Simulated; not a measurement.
HgF2 (fluorite) was relaxed with 5 functionals, cell and atoms free, the symmetry of the start kept (meshes: PBE 10×10×10, r2SCAN 8×8×8, PBEsol 8×8×8, LDA 8×8×8, HSE06 6×6×6). No spin polarisation and no zero-point or thermal motion.

The HSE06 result:
```
CELL_PARAMETERS angstrom
0.00000 2.78223 2.78223
2.78223 0.00000 2.78223
2.78223 2.78223 0.00000
ATOMIC_POSITIONS crystal
Hg 0.00000 0.00000 0.00000
F 0.25000 0.25000 0.25000
F 0.75000 0.75000 0.75000
```

Space group Fm-3m (No. 225), cubic; a = 5.564 Å in the conventional setting, 14.36 Å³ an atom. Hg is surrounded by 8 F at 2.41 Å; F is surrounded by 4 Hg at 2.41 Å.

(1) What lattice does r2SCAN give?

(2) How does the cell change with PBE?

(3) Held at the r2SCAN cell, what mean stress do LDA and PBE find, and does its sign point to their own minimum?

Answers

(1) a = 5.547 Å; the volume differs by -1.0 % from HSE06's. Hg is surrounded by 8 F at 2.40 Å; F is surrounded by 4 Hg at 2.40 Å.

(2) a = 5.644 Å; the volume differs by +4.4 % from HSE06's. Around Hg lie 8 F at 2.44 Å; around F lie 4 Hg at 2.44 Å.

(3) Yes. LDA -5.36 GPa, and its relaxed volume is -5.0 % from r2SCAN's; PBE +5.12 GPa, and its relaxed volume is +5.4 % from r2SCAN's. Compression counts positive, so a positive stress asks for a larger cell.

Wall times with 3 atoms in the input: LDA single point, 1.8 s; PBE band structure, 2.5 s; LDA relaxation, 7.6 s; PBEsol relaxation, 8 s; r2SCAN relaxation, 14 s; PBE relaxation, 27 s; HSE06 relaxation, 1.7 min. They ran on 2 threads of Arm Neoverse N1. This isn't a like-for-like benchmark. The hosts were shared with other jobs. The program was a development build.
